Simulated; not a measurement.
# YP: the band gap up the ladder of functionals

An exercise on one series of results from a longer session: the logs are not shown, and one member is left open.

The runs shown are made with an electronic-structure code. PAW datasets, plane waves. No spin polarisation and no zero-point or thermal motion; the cell was built from a prototype and may be hypothetical.

## The cell

The cell was relaxed beforehand with r2SCAN.

It is cubic, F-43m (No. 216); a = 6.290 Å in the conventional setting, 31.10 Å³ an atom. Around Y lie 4 P at 2.72 Å; around P lie 4 Y at 2.72 Å.

The structure in full:

```cif
data_structure
_symmetry_space_group_name_H-M 'F-43m'
_symmetry_Int_Tables_number 216
_cell_length_a 6.2898
_cell_length_b 6.2898
_cell_length_c 6.2898
_cell_angle_alpha 90.000
_cell_angle_beta 90.000
_cell_angle_gamma 90.000
_cell_volume 248.83
loop_
_atom_site_label
_atom_site_type_symbol
_atom_site_symmetry_multiplicity
_atom_site_Wyckoff_symbol
_atom_site_fract_x
_atom_site_fract_y
_atom_site_fract_z
_atom_site_occupancy
Y1 Y 4 a 0.00000 0.00000 0.00000 1
P1 P 4 d 0.25000 0.25000 0.75000 1
```

The first run:

input.yaml reads:

```yaml
crystal:
  lattice:
    - [0.0, 3.144895473, 3.144895473]
    - [3.144895473, 0.0, 3.144895473]
    - [3.144895473, 3.144895473, 0.0]
  atoms:
    - { symbol: "Y", position: [0.0, 0.0, 0.0] }
    - { symbol: P, position: [0.25, 0.25, 0.25] }
kpoints:
  mp_grid: { grid: [8, 8, 8] }
  band_path:
    path:
      - [[0.0, 0.0, 0.0], [-0.5, -0.5, 0.0], [-0.375, -0.375, 0.25]]
      - [[-0.375, -1.679649352662e-17, 0.375], [0.0, 0.0, 0.0], [1.488024890651e-17, 1.488024890651e-17, 0.5], [-0.5, -0.25, 0.25], [-0.5, -0.5, 0.0]]
    npoints: 10
hamiltonian:
  xc: pbe
scf:
  occupations: { method: fermi_dirac, width: 0.02 }
  n_extra_bands: 4
output:
  forces: true
  stress: true
  eigenvalues: true
```

Launch:

```console
$ dft run input.yaml --threads 2 --pin off --max-ram 2211MiB --backend cpu --events-out ev --progress --plain --runs-dir out
```

Among the steps run: PBE band path; r2SCAN at the same geometry; Single point with HSE06; PBE+SOC; Single point with PBE0; Single point with LDA; Quasiparticle levels, G0W0@PBE; DDH-PBE0 at the same geometry; Single point with HSE06+SOC; Single point with Hartree-Fock; LC-ωPBE.

One table of the session follows, with a row left open; its other results are not shown here.

```
                     level  gap (eV)
                       PBE      1.64
                    r2SCAN         ?
                     HSE06      2.37
                   PBE+SOC      1.63
                      PBE0      3.06
                       LDA      1.50
G0W0@PBE (185 empty bands)      2.37
G0W0@PBE (460 empty bands)      2.43
                  DDH-PBE0      2.44
                 HSE06+SOC      2.36
              Hartree-Fock      7.88
                   LC-ωPBE      6.92
```

Q: Estimate the row for r2SCAN from the others.

As computed: gap (eV): 1.94. In the column «gap (eV)» it lies between PBE (1.64) and HSE06+SOC (2.36).

Meshes: PBE 8×8×8, r2SCAN 8×8×8, HSE06 6×6×6, PBE+SOC 8×8×8, PBE0 6×6×6, LDA 8×8×8, DDH-PBE0 6×6×6, HSE06+SOC 4×4×4, Hartree-Fock 6×6×6, LC-ωPBE 6×6×6.

Against G0W0@PBE, PBE is short by 0.79 eV, at 68 % of it, and r2SCAN 80 %. PBE0 lies 0.69 eV above HSE06, which differs from it by screening the long-range exchange. Hartree-Fock lies above G0W0@PBE by 5.4 eV. G0W0 values are finite-basis, finite-mesh values.

Caveats from the session: Warnings in the runs' records: stress scf threshold loose, stress exchange threshold loose.

Cost: 12 timed runs behind this (inputs of 2 atoms) needed 2.1 s to 4.6 min of wall time each (median 58 s), on 2 threads of Arm Neoverse V1. Among them: LDA single point, 2.1 s; PBE band structure, 3.1 s; r2SCAN single point, 6.2 s; LC-wPBE single point, 45 s; PBE0 single point, 71 s; HSE06 single point, 72 s. The times give a sense of scale, and aren't a controlled comparison. The hosts were shared, so the times are rough. The program was a development build.
